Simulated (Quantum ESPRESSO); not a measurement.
Here is a Quantum ESPRESSO 7.5 calculation.

File pw.in:

```
&CONTROL
  calculation = 'scf'
  prefix = 'pwscf'
  outdir = './tmp'
  pseudo_dir = './pseudo'
  tprnfor = .true.
  tstress = .true.
  disk_io = 'low'
/
&SYSTEM
  ibrav = 0
  nat = 2
  ntyp = 2
  ecutwfc = 75
  nbnd = 15
  occupations = 'smearing'
  smearing = 'fd'
  degauss = 0.00367493
/
&ELECTRONS
  conv_thr = 4d-10
  electron_maxstep = 120
  mixing_beta = 0.5
/
ATOMIC_SPECIES
Al    26.9815 Al_ONCV_PBE-1.2.upf
Cl    35.4500 Cl_ONCV_PBE-1.2.upf
CELL_PARAMETERS angstrom
   0.0000000000    2.8486347600    2.8486347600
   2.8486347600    0.0000000000    2.8486347600
   2.8486347600    2.8486347600    0.0000000000
ATOMIC_POSITIONS angstrom
Al     2.8486347600    2.8486347600    2.8486347600
Cl     0.0000000000    0.0000000000    0.0000000000
K_POINTS automatic
8 8 8 0 0 0
```

bands.in

```
&CONTROL
  calculation = 'bands'
  prefix = 'pwscf'
  outdir = './tmp'
  pseudo_dir = './pseudo'
  disk_io = 'low'
  verbosity = 'high'
/
&SYSTEM
  ibrav = 0
  nat = 2
  ntyp = 2
  ecutwfc = 75
  nbnd = 15
  occupations = 'smearing'
  smearing = 'fd'
  degauss = 0.00367493
/
&ELECTRONS
  conv_thr = 1d-08
  electron_maxstep = 120
  mixing_beta = 0.5
  diago_full_acc = .true.
/
ATOMIC_SPECIES
Al    26.9815 Al_ONCV_PBE-1.2.upf
Cl    35.4500 Cl_ONCV_PBE-1.2.upf
CELL_PARAMETERS angstrom
   0.0000000000    2.8486347600    2.8486347600
   2.8486347600    0.0000000000    2.8486347600
   2.8486347600    2.8486347600    0.0000000000
ATOMIC_POSITIONS angstrom
Al     2.8486347600    2.8486347600    2.8486347600
Cl     0.0000000000    0.0000000000    0.0000000000
K_POINTS crystal
60
 0.0000000000  0.0000000000  0.0000000000 1
 0.0625000000  0.0000000000  0.0625000000 1
 0.1250000000  0.0000000000  0.1250000000 1
 0.1875000000  0.0000000000  0.1875000000 1
 0.2500000000  0.0000000000  0.2500000000 1
 0.3125000000  0.0000000000  0.3125000000 1
 0.3750000000  0.0000000000  0.3750000000 1
 0.4375000000  0.0000000000  0.4375000000 1
 0.5000000000  0.0000000000  0.5000000000 1
 0.5000000000  0.0625000000  0.5625000000 1
 0.5000000000  0.1250000000  0.6250000000 1
 0.5000000000  0.1875000000  0.6875000000 1
 0.5000000000  0.2500000000  0.7500000000 1
 0.4375000000  0.3125000000  0.7500000000 1
 0.3750000000  0.3750000000  0.7500000000 1
 0.3375000000  0.3375000000  0.6750000000 1
 0.3000000000  0.3000000000  0.6000000000 1
 0.2625000000  0.2625000000  0.5250000000 1
 0.2250000000  0.2250000000  0.4500000000 1
 0.1875000000  0.1875000000  0.3750000000 1
 0.1500000000  0.1500000000  0.3000000000 1
 0.1125000000  0.1125000000  0.2250000000 1
 0.0750000000  0.0750000000  0.1500000000 1
 0.0375000000  0.0375000000  0.0750000000 1
 0.0000000000  0.0000000000  0.0000000000 1
 0.0625000000  0.0625000000  0.0625000000 1
 0.1250000000  0.1250000000  0.1250000000 1
 0.1875000000  0.1875000000  0.1875000000 1
 0.2500000000  0.2500000000  0.2500000000 1
 0.3125000000  0.3125000000  0.3125000000 1
 0.3750000000  0.3750000000  0.3750000000 1
 0.4375000000  0.4375000000  0.4375000000 1
 0.5000000000  0.5000000000  0.5000000000 1
 0.5250000000  0.4500000000  0.5250000000 1
 0.5500000000  0.4000000000  0.5500000000 1
 0.5750000000  0.3500000000  0.5750000000 1
 0.6000000000  0.3000000000  0.6000000000 1
 0.6250000000  0.2500000000  0.6250000000 1
 0.5833333333  0.2500000000  0.6666666667 1
 0.5416666667  0.2500000000  0.7083333333 1
 0.5000000000  0.2500000000  0.7500000000 1
 0.5000000000  0.2857142857  0.7142857143 1
 0.5000000000  0.3214285714  0.6785714286 1
 0.5000000000  0.3571428571  0.6428571429 1
 0.5000000000  0.3928571429  0.6071428571 1
 0.5000000000  0.4285714286  0.5714285714 1
 0.5000000000  0.4642857143  0.5357142857 1
 0.5000000000  0.5000000000  0.5000000000 1
 0.4821428571  0.4821428571  0.5357142857 1
 0.4642857143  0.4642857143  0.5714285714 1
 0.4464285714  0.4464285714  0.6071428571 1
 0.4285714286  0.4285714286  0.6428571429 1
 0.4107142857  0.4107142857  0.6785714286 1
 0.3928571429  0.3928571429  0.7142857143 1
 0.3750000000  0.3750000000  0.7500000000 1
 0.6250000000  0.2500000000  0.6250000000 1
 0.5937500000  0.1875000000  0.5937500000 1
 0.5625000000  0.1250000000  0.5625000000 1
 0.5312500000  0.0625000000  0.5312500000 1
 0.5000000000  0.0000000000  0.5000000000 1
```

Potentials or basis: SG15 PBE 1.2.

Command:

```sh
$ OMP_NUM_THREADS=1 pw.x -in pw.in > pw.out
$ OMP_NUM_THREADS=1 pw.x -in bands.in > bands.out
```

Q: Estimate the band gap along the path.

A: 0.07 eV, direct.

Q: Predict the pressure.

A: 6.0 GPa.

Levels at the corners of the path, in eV from the valence-band top:
| point | band 5 | band 6 | band 7 | band 8 | band 9 | band 10 | band 11 | band 12 | band 13 | band 14 |
| --- | --- | --- | --- | --- | --- | --- | --- | --- | --- | --- |
| Γ | -17.46 | -4.91 | -4.91 | -4.91 | -4.22 | 5.26 | 5.26 | 5.26 | 5.26 | 5.26 |
| X | -16.97 | -7.06 | -5.74 | -5.74 | -3.51 | 2.42 | 3.86 | 4.91 | 4.91 | 9.02 |
| W | -16.96 | -6.48 | -6.48 | -6.39 | -1.76 | 2.18 | 3.24 | 3.24 | 7.29 | 7.29 |
| K | -16.97 | -6.77 | -6.75 | -5.52 | -2.21 | 2.24 | 3.54 | 3.61 | 5.25 | 9.99 |
| Γ | -17.46 | -4.91 | -4.91 | -4.91 | -4.22 | 5.26 | 5.26 | 5.26 | 5.26 | 5.26 |
| L | -17.07 | -7.93 | -5.08 | -5.08 | -0.16 | 0.35 | 2.21 | 2.21 | 7.12 | 10.11 |
| U | -16.97 | -6.77 | -6.75 | -5.52 | -2.21 | 2.24 | 3.54 | 3.61 | 5.25 | 9.99 |
| W | -16.96 | -6.48 | -6.48 | -6.39 | -1.76 | 2.18 | 3.24 | 3.24 | 7.29 | 7.29 |
| L | -17.07 | -7.93 | -5.08 | -5.08 | -0.16 | 0.35 | 2.21 | 2.21 | 7.12 | 10.11 |
| K | -16.97 | -6.77 | -6.75 | -5.52 | -2.21 | 2.24 | 3.54 | 3.61 | 5.25 | 9.99 |
| U | -16.97 | -6.77 | -6.75 | -5.52 | -2.21 | 2.24 | 3.54 | 3.61 | 5.25 | 9.99 |
| X | -16.97 | -7.06 | -5.74 | -5.74 | -3.51 | 2.42 | 3.86 | 4.91 | 4.91 | 9.02 |

Caveat: this potential file gives levels or pressures that part from those of other sets.

Run time: the PBE band structure behind this (2 atoms in its input) took 56 s of wall time on one thread of Arm Neoverse V2. The host was shared with other jobs, which can slow a run.
